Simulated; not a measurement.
**LaTiO3 (perovskite): other levels of theory at one geometry**

The task here is to estimate one member of a computed series from the others.

Program: an electronic-structure code. Level of theory: DFT at several levels, plane waves, PAW. These are calculated values, not measurements.

1 further run of the same task is left out (it didn't finish).

### The system as given

Symmetry: Pm-3m, No. 221, cubic system. Conventional cell: a = 3.994 Å, b = 3.994 Å, c = 3.994 Å, α = 90.00°, β = 90.00°, γ = 90.00°. Around La (site symmetry m-3m) lie 12 O at 2.82 Å. Around Ti (site symmetry m-3m) lie 6 O at 2.00 Å. O (site symmetry 4/mmm) is surrounded by 2 Ti at 2.00 Å and 4 La at 2.82 Å.

Structure file:

```cif
data_structure
_symmetry_space_group_name_H-M 'P 1'
_symmetry_Int_Tables_number 1
_cell_length_a 3.9944
_cell_length_b 3.9944
_cell_length_c 3.9944
_cell_angle_alpha 90.000
_cell_angle_beta 90.000
_cell_angle_gamma 90.000
_cell_volume 63.73
loop_
_atom_site_label
_atom_site_type_symbol
_atom_site_fract_x
_atom_site_fract_y
_atom_site_fract_z
_atom_site_occupancy
La1 La 0.00000 0.00000 0.00000 1
Ti1 Ti 0.50000 0.50000 0.50000 1
O1 O 0.00000 0.50000 0.50000 1
O2 O 0.50000 0.50000 0.00000 1
O3 O 0.50000 0.00000 0.50000 1
```

An earlier run at PBE+U (U_eff = 3 eV on Ti 3d) left this cell at 12.746 Å³/atom and -0.14 GPa (6×6×6 mesh), metallic, moments in the atoms' spheres La 0.10; Ti 0.60 μB.

Levels to run: PBE+U with U = 1 eV on Ti 3d; PBE+U with U = 2 eV on Ti 3d; PBE+U with U = 5 eV on Ti 3d; PBE+U+SOC with U = 3 eV on Ti 3d, moments along [001]; PBE+U+SOC with U = 3 eV on Ti 3d, moments along [111]. Hardware: 4 threads of AMD EPYC (Zen 3), shared host.

The first run:

Contents of input.yaml:

```yaml
crystal:
  lattice:
    - [3.9943702009, 0.0, 0.0]
    - [0.0, 3.9943702009, 0.0]
    - [0.0, 0.0, 3.9943702009]
  atoms:
    - { symbol: La, position: [0.0, 0.0, 0.0] }
    - { symbol: Ti, position: [0.5, 0.5, 0.5], spin: 0.66 }
    - { symbol: O, position: [0.0, 0.5, 0.5] }
    - { symbol: O, position: [0.5, 0.5, 0.0] }
    - { symbol: O, position: [0.5, 0.0, 0.5] }
basis:
  ecutwfc: 420
  ecutrho_ratio: 4
kpoints:
  mp_grid: { grid: [6, 6, 6] }
hamiltonian:
  xc: pbe
  hubbard: { sites: [{ species: Ti, l: d, u_eff: 1.0 }] }
scf:
  occupations: { method: gaussian, width: 0.05 }
  lower_state_search: "off"
output:
  forces: true
  stress: true
  eigenvalues: true
  populations: true
  hubbard: { sites: [{ species: La, l: f }, { species: Ti, l: d }] }
  dos: { projected: true, de: 0.02 }
magnetization:
  spin_polarized: true
checkpoint:
  read: start.run
  write: ck
  compress: false
  write_wavefunctions: false
  write_every: 100000
```

It reads its starting density from start.run, saved by an earlier run on this cell.

Started as:

```sh
$ dft run input.yaml --threads 4 --pin off --max-ram 8192MiB --backend cpu --events-out ev --progress --plain --runs-dir out
```

Steps of the session up to this table: PBE+U with U = 1 eV on Ti 3d; PBE+U with U = 2 eV on Ti 3d; PBE+U with U = 5 eV on Ti 3d; Seeding on a coarse mesh: PBE+U+SOC with U = 3 eV on Ti 3d, moments along [001]; PBE+U+SOC with U = 3 eV on Ti 3d, moments along [001]; Seeding on a coarse mesh: PBE+U+SOC with U = 3 eV on Ti 3d, moments along [111]; PBE+U+SOC with U = 3 eV on Ti 3d, moments along [111].

One table of the session follows, with a row left open; its other results are not shown here.

| level | largest spin moment (μB) |
| --- | --- |
| PBE+U with U = 3 eV on Ti 3d | 0.60 |
| PBE+U with U = 1 eV on Ti 3d | ? |
| PBE+U with U = 2 eV on Ti 3d | 0.43 |
| PBE+U with U = 5 eV on Ti 3d | 0.67 |
| PBE+U+SOC with U = 3 eV on Ti 3d, moments along [001] | 0.57 |
| PBE+U+SOC with U = 3 eV on Ti 3d, moments along [111] | 0.50 |

**Question.** Estimate the row for PBE+U with U = 1 eV on Ti 3d.

**Answer.** largest spin moment (μB): 0.29. In the column «largest spin moment (μB)» it is the lowest.

To keep in mind: Runs that start from the base's state can stay on it, so another U may have a lower state that wasn't reached. Warnings in the runs' records: filled band counts differ across k points, stress scf threshold loose, stability check not made.
